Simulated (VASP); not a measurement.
**InSb in VASP: one cell, several levels of theory**

Aim: gap, levels, forces and stress of InSb (rocksalt), strained and with displaced atoms at fixed geometry. Runs: PBE, r2SCAN. The results are then set beside those of the unnamed code for the same cell. This is a trial cell built on a prototype, not taken from a measured structure, and it needn't be the compound's ground state.

The runs shown are made with VASP 6.6.1. PAW datasets, plane waves. The structure was generated, not taken from experiment, and needn't be the ground state; spin polarisation is off.

**1. The structure to begin with**

It is triclinic, P1 (No. 1); a = 4.052 Å, b = 4.202 Å, c = 4.259 Å, α = 93.5°, β = 116.3°, γ = 117.7° in the conventional setting, 27.11 Å³ an atom. Near In stand 6 Sb at 2.87–3.18 Å; near Sb stand 6 In at 2.87–3.18 Å.

Coordinates:

```xyz
2
Lattice="-0.0625 2.8780 3.0616 3.0842 -0.1244 3.1234 2.9362 2.7919 0.0236" Properties=species:S:1:pos:R:3 pbc="T T T"
In   -0.0078    2.8971    3.0893
Sb    3.0109    2.7558    3.0383
```

**2. PBE**

Input file INCAR:

```
ENCUT = 520.000000
SIGMA = 0.020000
EDIFF = 1.00e-07
GGA = PE
PREC = Accurate
IBRION = -1
ISIF = 2
ISMEAR = -1
NBANDS = 16
NELM = 120
NSW = 0
LASPH = .TRUE.
LCHARG = .FALSE.
LWAVE = .FALSE.
LREAL = .FALSE.
```

Input file KPOINTS:

```
KPOINTS created by Atomic Simulation Environment
0
Gamma
6 6 6
0 0 0
```

Input file POSCAR:

```
In Sb
 1.0000000000000000
    -0.0625000000000000    2.8780000000000001    3.0615999999999999
     3.0842000000000001   -0.1244000000000000    3.1234000000000002
     2.9361999999999999    2.7919000000000000    0.0236000000000000
 In  Sb
   1   1
Cartesian
 -0.0078418800000000  2.8970756500000001  3.0893435999999999
  3.0108553699999998  2.7558239499999999  3.0383164599999999
```

The run uses the recommended PBE PAW datasets (18 valence electrons a neutral cell).

OSZICAR:

```text
N       E                     dE             d eps       ncg     rms          rms(c)
DAV:   1     0.109864782215E+03    0.10986E+03   -0.80683E+03  3592   0.120E+03
DAV:   2    -0.145166996288E+00   -0.11001E+03   -0.10659E+03  3992   0.291E+02
DAV:   3    -0.647957116129E+01   -0.63344E+01   -0.62990E+01  4560   0.694E+01
DAV:   4    -0.663942976255E+01   -0.15986E+00   -0.15982E+00  4568   0.119E+01
DAV:   5    -0.664688012294E+01   -0.74504E-02   -0.74502E-02  5240   0.218E+00    0.370E+00
DAV:   6    -0.658164820302E+01    0.65232E-01   -0.12132E-01  4928   0.591E+00    0.207E+00
DAV:   7    -0.657746871537E+01    0.41795E-02   -0.33684E-02  5592   0.220E+00    0.577E-01
DAV:   8    -0.657750970453E+01   -0.40989E-04   -0.31665E-03  4528   0.744E-01    0.166E-01
DAV:   9    -0.657760669052E+01   -0.96986E-04   -0.23795E-04  4856   0.143E-01    0.578E-02
DAV:  10    -0.657760551194E+01    0.11786E-05   -0.11374E-05  4784   0.275E-02    0.289E-02
DAV:  11    -0.657760744188E+01   -0.19299E-05   -0.51333E-06  4680   0.203E-02    0.120E-02
DAV:  12    -0.657760785327E+01   -0.41139E-06   -0.18456E-07  3368   0.367E-03    0.450E-03
DAV:  13    -0.657760769637E+01    0.15690E-06   -0.81673E-08  3552   0.261E-03    0.163E-03
DAV:  14    -0.657760770207E+01   -0.56980E-08   -0.15381E-08  2192   0.103E-03
   1 F= -.65776077E+01 E0= -.65768556E+01  d E =-.150423E-02
```

OUTCAR, selected sections:

```text
k-points           NKPTS =    112   k-points in BZ     NKDIM =    112   number of bands    NBANDS=     16

   NELECT =      18.0000    total number of electrons

   dimension x,y,z NGX =    32 NGY =   36 NGZ =   30
   dimension x,y,z NGXF=    64 NGYF=   72 NGZF=   60

  energy-cutoff  :      520.00
  volume of cell :       54.21
      direct lattice vectors                 reciprocal lattice vectors
    -0.062500000  2.878000000  3.061600000    -0.160912100  0.167829253  0.165576954
     3.084200000 -0.124400000  3.123400000     0.156422284 -0.165851875  0.159099193
     2.936200000  2.791900000  0.023600000     0.172844284  0.177784102 -0.163594160

 k-points in reciprocal lattice and weights: KPOINTS created by Atomic Simulation Env
   0.00000000  0.00000000  0.00000000       0.005
   0.16666667 -0.00000000  0.00000000       0.009
   0.33333333  0.00000000  0.00000000       0.009
   0.50000000 -0.00000000  0.00000000       0.005
   0.00000000  0.16666667  0.00000000       0.009
   0.16666667  0.16666667  0.00000000       0.009
   0.33333333  0.16666667  0.00000000       0.009
   0.50000000  0.16666667  0.00000000       0.009
[... 104 more k-points ...]

 E-fermi :   7.5422

 k-point     1 :       0.0000    0.0000    0.0000
  band No.  band energies     occupation
      1      -7.1640      2.00000
      2      -7.1388      2.00000
      3      -7.1192      2.00000
      4      -7.1146      2.00000
      5      -7.0925      2.00000
      6      -3.9595      2.00000
      7       6.6928      2.00000
      8       7.3322      1.99994
      9       7.5872      0.19008
     10       7.8077      0.00000
     11      12.9310      0.00000
     12      13.0926      0.00000
     13      13.2738      0.00000
     14      13.6887      0.00000
     15      14.2845      0.00000
     16      14.8719      0.00000

 k-point     2 :       0.1667   -0.0000    0.0000
  band No.  band energies     occupation
      1      -7.1726      2.00000
      2      -7.1465      2.00000
      3      -7.1161      2.00000
      4      -7.1079      2.00000
      5      -7.0885      2.00000
      6      -3.6525      2.00000
      7       4.4718      2.00000
      8       7.2309      2.00000
      9       7.7636      0.00003
     10       9.3154      0.00000
     11      11.5753      0.00000
     12      12.1073      0.00000
     13      13.2004      0.00000
     14      13.7926      0.00000
     15      14.1056      0.00000
     16      14.9126      0.00000

 k-point     3 :       0.3333    0.0000    0.0000
  band No.  band energies     occupation
      1      -7.1920      2.00000
      2      -7.1641      2.00000
      3      -7.1166      2.00000
      4      -7.0880      2.00000
      5      -7.0772      2.00000
      6      -2.7958      2.00000
      7       1.9685      2.00000
      8       7.3336      1.99994
      9       7.9191      0.00000
     10       9.6605      0.00000
     11      10.3700      0.00000
     12      10.8850      0.00000
     13      11.9543      0.00000
     14      14.9043      0.00000
     15      16.0164      0.00000
     16      16.5096      0.00000

 k-point     4 :       0.5000   -0.0000    0.0000
  band No.  band energies     occupation
      1      -7.2022      2.00000
      2      -7.1732      2.00000
      3      -7.1177      2.00000
      4      -7.0781      2.00000
      5      -7.0704      2.00000
      6      -2.0296      2.00000
      7       0.6192      2.00000
      8       7.4759      1.92963
      9       8.0787      0.00000
     10       9.1822      0.00000
     11       9.9946      0.00000
     12      10.7246      0.00000
     13      11.2535      0.00000
     14      17.2661      0.00000
     15      17.3947      0.00000
     16      18.4698      0.00000

 k-point     5 :       0.0000    0.1667    0.0000
  band No.  band energies     occupation
      1      -7.1737      2.00000
      2      -7.1456      2.00000
      3      -7.1168      2.00000
      4      -7.1064      2.00000
      5      -7.0891      2.00000
      6      -3.6687      2.00000
      7       4.2528      2.00000
      8       7.4945      1.83062
      9       7.8300      0.00000
     10       9.4280      0.00000
     11      11.7286      0.00000
     12      12.1893      0.00000
     13      13.1482      0.00000
     14      13.8853      0.00000
     15      14.2758      0.00000
     16      14.8365      0.00000

[... the tables of k-points 6 to 112 left out ...]

  Total        0.9692740      2.8989652      0.5986431      0.0074772     -0.0238656      0.0363143
  in kB       28.6465409     85.6778658     17.6926786      0.2209850     -0.7053398      1.0732573
  external PRESSURE =      44.0056951 kB  Pullay stress =       0.0000000 kB

 POSITION                                       TOTAL-FORCE (eV/Angst)
 -----------------------------------------------------------------------------------
     -0.00784      2.89708      3.08934        -0.031991     -0.187482     -0.103274
      3.01086      2.75582      3.03832         0.031991      0.187482      0.103274
 -----------------------------------------------------------------------------------
    total drift:                               -0.000034      0.000052     -0.000090

  FREE ENERGIE OF THE ION-ELECTRON SYSTEM (eV)
  ---------------------------------------------------
  free  energy   TOTEN  =        -6.5776077021 eV

  energy  without entropy=       -6.5761034723  energy(sigma->0) =       -6.57685559
```

At the PBE level the bands overlap by 3.21 eV among the points of the k mesh: a metal. The pressure is 4.40 GPa, and the largest force is 0.216 eV/Å, on atom 1 (In).

**3. r2SCAN at this geometry**

INCAR, as its differences from that of step 2:

```diff
@@ -3,3 +3,4 @@
 EDIFF = 1.00e-07
-GGA = PE
+ALGO = Normal
+METAGGA = R2SCAN
 PREC = Accurate
```

KPOINTS is that of step 2.

POSCAR is that of step 2.

OSZICAR:

```text
N       E                     dE             d eps       ncg     rms          rms(c)
DAV:   1     0.692406197101E+02    0.69241E+02   -0.82930E+03  3584   0.124E+03
DAV:   2    -0.444281177142E+02   -0.11367E+03   -0.11016E+03  4024   0.299E+02
DAV:   3    -0.511297792701E+02   -0.67017E+01   -0.66671E+01  4552   0.727E+01
DAV:   4    -0.513093616487E+02   -0.17958E+00   -0.17954E+00  4680   0.126E+01
DAV:   5    -0.513173325758E+02   -0.79709E-02   -0.79708E-02  5248   0.219E+00    0.485E+00
DAV:   6    -0.483148496231E+02    0.30025E+01   -0.12900E+00  4752   0.204E+01    0.249E+00
DAV:   7    -0.483127139233E+02    0.21357E-02   -0.38101E-02  4280   0.205E+00    0.159E+00
DAV:   8    -0.483213915005E+02   -0.86776E-02   -0.19751E-02  4120   0.129E+00    0.482E-01
DAV:   9    -0.483213147636E+02    0.76737E-04   -0.12935E-03  5040   0.465E-01    0.107E-01
DAV:  10    -0.483212326392E+02    0.82124E-04   -0.33095E-04  3928   0.170E-01    0.340E-02
DAV:  11    -0.483212361803E+02   -0.35411E-05   -0.21332E-05  4928   0.427E-02    0.191E-02
DAV:  12    -0.483212386820E+02   -0.25017E-05   -0.92810E-06  4048   0.316E-02    0.183E-02
DAV:  13    -0.483212360683E+02    0.26138E-05   -0.26256E-06  4736   0.245E-02    0.517E-03
DAV:  14    -0.483212363738E+02   -0.30548E-06   -0.29004E-07  4608   0.924E-03    0.582E-04
DAV:  15    -0.483212364454E+02   -0.71660E-07   -0.16688E-08  2376   0.183E-03
   1 F= -.48321236E+02 E0= -.48320652E+02  d E =-.116944E-02
```

From OUTCAR:

```text
k-points           NKPTS =    112   k-points in BZ     NKDIM =    112   number of bands    NBANDS=     16

   NELECT =      18.0000    total number of electrons

   dimension x,y,z NGX =    32 NGY =   36 NGZ =   30
   dimension x,y,z NGXF=    64 NGYF=   72 NGZF=   60

  energy-cutoff  :      520.00
  volume of cell :       54.21
      direct lattice vectors                 reciprocal lattice vectors
    -0.062500000  2.878000000  3.061600000    -0.160912100  0.167829253  0.165576954
     3.084200000 -0.124400000  3.123400000     0.156422284 -0.165851875  0.159099193
     2.936200000  2.791900000  0.023600000     0.172844284  0.177784102 -0.163594160

 k-points in reciprocal lattice and weights: KPOINTS created by Atomic Simulation Env
   0.00000000  0.00000000  0.00000000       0.005
   0.16666667 -0.00000000  0.00000000       0.009
   0.33333333  0.00000000  0.00000000       0.009
   0.50000000 -0.00000000  0.00000000       0.005
   0.00000000  0.16666667  0.00000000       0.009
   0.16666667  0.16666667  0.00000000       0.009
   0.33333333  0.16666667  0.00000000       0.009
   0.50000000  0.16666667  0.00000000       0.009
[... 104 more k-points ...]

 E-fermi :   7.4267

 k-point     1 :       0.0000    0.0000    0.0000
  band No.  band energies     occupation
      1      -7.8458      2.00000
      2      -7.8175      2.00000
      3      -7.7888      2.00000
      4      -7.7815      2.00000
      5      -7.7612      2.00000
      6      -4.5430      2.00000
      7       6.4759      2.00000
      8       7.4141      1.30542
      9       7.6524      0.00003
     10       7.6626      0.00002
     11      13.2077      0.00000
     12      13.3665      0.00000
     13      13.5570      0.00000
     14      13.9763      0.00000
     15      14.5885      0.00000
     16      15.3218      0.00000

 k-point     2 :       0.1667   -0.0000    0.0000
  band No.  band energies     occupation
      1      -7.8553      2.00000
      2      -7.8265      2.00000
      3      -7.7848      2.00000
      4      -7.7747      2.00000
      5      -7.7575      2.00000
      6      -4.2203      2.00000
      7       4.3257      2.00000
      8       7.0550      2.00000
      9       7.6233      0.00011
     10       9.5587      0.00000
     11      11.7733      0.00000
     12      12.3308      0.00000
     13      13.4905      0.00000
     14      14.1465      0.00000
     15      14.4575      0.00000
     16      15.2380      0.00000

 k-point     3 :       0.3333    0.0000    0.0000
  band No.  band energies     occupation
      1      -7.8766      2.00000
      2      -7.8461      2.00000
      3      -7.7840      2.00000
      4      -7.7549      2.00000
      5      -7.7464      2.00000
      6      -3.3192      2.00000
      7       1.6875      2.00000
      8       7.1705      1.99999
      9       7.7928      0.00000
     10       9.8881      0.00000
     11      10.5307      0.00000
     12      11.0425      0.00000
     13      12.2203      0.00000
     14      15.3297      0.00000
     15      16.4834      0.00000
     16      16.9097      0.00000

 k-point     4 :       0.5000   -0.0000    0.0000
  band No.  band energies     occupation
      1      -7.8878      2.00000
      2      -7.8562      2.00000
      3      -7.7849      2.00000
      4      -7.7445      2.00000
      5      -7.7396      2.00000
      6      -2.5116      2.00000
      7       0.2638      2.00000
      8       7.3198      1.99051
      9       7.9622      0.00000
     10       9.3244      0.00000
     11      10.1306      0.00000
     12      10.9158      0.00000
     13      11.5282      0.00000
     14      17.6910      0.00000
     15      18.0165      0.00000
     16      18.9228      0.00000

 k-point     5 :       0.0000    0.1667    0.0000
  band No.  band energies     occupation
      1      -7.8565      2.00000
      2      -7.8255      2.00000
      3      -7.7846      2.00000
      4      -7.7740      2.00000
      5      -7.7581      2.00000
      6      -4.2375      2.00000
      7       4.0868      2.00000
      8       7.3358      1.97902
      9       7.6912      0.00000
     10       9.6908      0.00000
     11      11.9336      0.00000
     12      12.4175      0.00000
     13      13.4345      0.00000
     14      14.2637      0.00000
     15      14.5874      0.00000
     16      15.1590      0.00000

[... the tables of k-points 6 to 112 left out ...]

  Total        0.4295338      2.3260786      0.1669632      0.2156473      0.0624812     -0.0118466
  in kB       12.6947144     68.7464093      4.9345368      6.3733785      1.8466078     -0.3501220
  external PRESSURE =      28.7918868 kB  Pullay stress =       0.0000000 kB

 POSITION                                       TOTAL-FORCE (eV/Angst)
 -----------------------------------------------------------------------------------
     -0.00784      2.89708      3.08934        -0.028448     -0.189371     -0.076694
      3.01086      2.75582      3.03832         0.028448      0.189371      0.076694
 -----------------------------------------------------------------------------------
    total drift:                               -0.000026     -0.000008     -0.000138

  FREE ENERGIE OF THE ION-ELECTRON SYSTEM (eV)
  ---------------------------------------------------
  free  energy   TOTEN  =       -48.3212364454 eV

  energy  without entropy=      -48.3200670100  energy(sigma->0) =      -48.32065173
```

At the r2SCAN level the bands overlap by 3.34 eV among the points of the k mesh: a metal. Pressure: 2.88 GPa, and the largest force is 0.206 eV/Å, on atom 1 (In).

**4. Summary**

| level | gap (eV) | pressure (GPa) | largest force (eV/Å) | unnamed code: gap (eV) | unnamed code: pressure (GPa) | unnamed code: force (eV/Å) |
| --- | --- | --- | --- | --- | --- | --- |
| PBE | -3.21* | 4.40 | 0.216 | -3.21 | 4.41 | 0.216 |
| r2SCAN | -3.34* | 2.88 | 0.206 | -3.33 | 2.82 | 0.205 |

A negative gap is an overlap of bands. A star marks a gap among the mesh's points alone.

In words: No gap over 0.02 eV opens at any of these levels. Spin-orbit coupling is left out, though the cell holds Sb (Z = 51); in an element this heavy it can shift bands and gaps by tenths of an eV. At this one volume the pressure spans 2.9 GPa (r2SCAN) to 4.4 GPa (PBE): PBE wants the largest cell and r2SCAN the smallest. Forces up to 0.22 eV/Å (PBE) show atoms off their equilibrium places at that level; the least is 0.206 eV/Å (r2SCAN). The two codes have different PAW datasets and cutoffs. VASP's cell holds 18 valence electrons and the unnamed code's 28.
